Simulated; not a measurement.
Input

```yaml
crystal:
  lattice:
    - [-4.954932355, 4.9401414166, 2.6833144755]
    - [4.9401414166, -4.954932355, 2.6833144755]
    - [4.9905454673, 4.9905454673, -2.7104041063]
  atoms:
    - { symbol: Cs, position: [0.9997080691, 0.0002919309, 0.0] }
    - { symbol: Cs, position: [0.7502919309, 0.2497080691, 0.5] }
hamiltonian:
  xc: rpbe
  pseudopotentials:
    kind: paw
    paw:
      Cs: "pseudopotentials/Cs.paw"
basis:
  ecutwfc: 420
  fft_grid_basis: typed
kpoints:
  mp_grid: { grid: [8, 8, 5], shift: [0, 0, 0] }
magnetization:
  spin_polarized: false
scf:
  occupations: { method: fermi_dirac, width: 0.1 }
  lower_state_search: "off"
output:
  stress: true
```

and its output:

```
Engine: dft, x86_64-unknown-linux-gnu
Pseudopotentials: kind: paw
Pseudopotential: Cs, paw, valence charge 9, recommended cutoff 420 eV (normal) 
Functional definition: RPBE
  parameter kappa = 0.804
  parameter beta = 0.06672455060314922
  exchange = rpbe_x(kappa = kappa, mu = beta*pi^2/3)
  correlation = pbe_c(beta = beta)
Crystal: 2 atoms, lattice volume = 264.617 Å³
Basis set: ecut = 420 eV, 5201 PW (Γ)
Bands: 13, of which v1, the nominal top of the filled ones, is band 9 counted from 1 (8 counted from 0)
Symmetry: 4 space group operations
Space group: C2/c (ITA 15), of the structure as read, at distance tolerance 6.4e-5 Å
k-points: 93 of 320
Non-local potential: Cs, projectors of the file, l = 0: 3, l = 1: 2, l = 2: 2, l = 3: 2
PAW form: soft (Blöchl's): semilocal exchange-correlation on the pseudo side does not see the compensation charge
PAW frozen core: Cs, regenerated for the run's functional, and the local potential with it (the file was generated under x = pbe(κ = 0.804, μ = 0.2195149727645171), c = pbe(β = 0.06672455060314922))
PAW one-centre angular grid: Cs, 194 points (default); XC on 64 Gauss nodes
Initial density: superposition of atomic densities (neutral atoms: chi_scale 0, normalization atom), corrected by the library's trained network
Initial wavefunctions: pseudopotential atomic-orbital guess
Functional: x = rpbe, c = pbe(β = 0.06672455060314922)
SCF iter   1: F=—  HF=-11360.773435 eV  |F-HF|=—  |Δ(HF+E_count)|=         —  Δρ=9.60e-4  dr2=2.63e-3  ethr=1.77e-3  ⟨swp⟩=6.4  Hψ=8075  notcnv=0
SCF iter   2: F=—  HF=-11360.775871 eV  |F-HF|=—  |Δ(HF+E_count)|=   2.44e-3  Δρ=5.81e-4  dr2=1.30e-3  ethr=1.46e-5  ⟨swp⟩=2.7  Hψ=2812  notcnv=0
SCF iter   3: F=—  HF=-11360.777428 eV  |F-HF|=—  |Δ(HF+E_count)|=   1.56e-3  Δρ=1.37e-4  dr2=2.07e-4  ethr=7.23e-6  ⟨swp⟩=2.9  Hψ=2175  notcnv=0
SCF iter   4: F=—  HF=-11360.777556 eV  |F-HF|=—  |Δ(HF+E_count)|=   1.29e-4  Δρ=7.04e-5  dr2=3.35e-5  ethr=1.15e-6  ⟨swp⟩=2.0  Hψ=1331  notcnv=0
SCF iter   5: F=—  HF=-11360.777618 eV  |F-HF|=—  |Δ(HF+E_count)|=   6.21e-5  Δρ=1.55e-5  dr2=2.30e-6  ethr=1.86e-7  ⟨swp⟩=2.8  Hψ=2127  notcnv=0
SCF iter   6: F=—  HF=-11360.777619 eV  |F-HF|=—  |Δ(HF+E_count)|=   3.45e-7  Δρ=5.43e-6  dr2=1.54e-7  ethr=1.28e-8  ⟨swp⟩=2.5  Hψ=2095  notcnv=0
SCF iter   7: F=-11360.777619 eV  HF=-11360.777619 eV  |F-HF|=2.34e-8  |Δ(HF+E_count)|=   3.50e-7  Δρ=1.80e-6  dr2=2.77e-8  ethr=5.56e-10  ⟨swp⟩=4.8  Hψ=4350  notcnv=0
SCF 1 converged in 7 iterations: F = -11360.777619 eV  dr2 = 2.77e-8
SCF converged after 7 iterations
Free energy (F): -11360.777619 eV
Harris-Foulkes:  -11360.777619 eV  (|F-HF|=2.34e-8)
Internal energy: -11360.696502 eV  (E = F + TS)
E sigma→0 (E₀):  -11360.737061 eV
Entropy (-TS):   -0.081117 eV (-40.558 meV/atom)
Fermi energy:    1.812713 eV
--- Per-component energies (eV) ---
  E_band       = -195.418157
  E_kinetic    = 281.506769
  E_local      = -851.023187  (includes V_loc(G=0)·N_el)
  E_nonlocal   = 59.290890
  E_hartree    = 302.049097
  E_xc         = -346.798196
  E_vxc        = -248.919178  (∫ρ·V_xc dr)
  E_paw        = -10151.374749  (= ΣΔE_a)
  E_vpaw       = -40.369862  (= ΣTr[D̂ρ^β])
  E_aug_tail   = -0.000003  (compensation charges beyond the density's cutoff)
  E_ewald      = -654.241726
  E_core_change = -0.105398  (= ΣΔE_core)
  E_smearing   = -0.081117  (= −TS)
  E_closure    = 0.000000  (closes the sum)
  Σ components = -11360.777619   (vs F -11360.777619, Δ=0.00e0)
--- Stress (GPa, compression-positive) ---
        0.065685       0.009026      -0.001452
        0.009026       0.065685      -0.001452
       -0.001452      -0.001452       0.061332
  P = ⅓ Tr σ = 0.0642 GPa (0.642 kbar)
```

Command:

```sh
dft run input.yaml --threads 2 --pin off --max-ram 5120MiB --backend cpu --events-out ev --progress --plain --runs-dir out
```

On 2 threads of Intel(R) Xeon(R) Platinum 8559C (Emerald Rapids) (shared host) this took about 8.1 s of wall time and 15 s of CPU time.
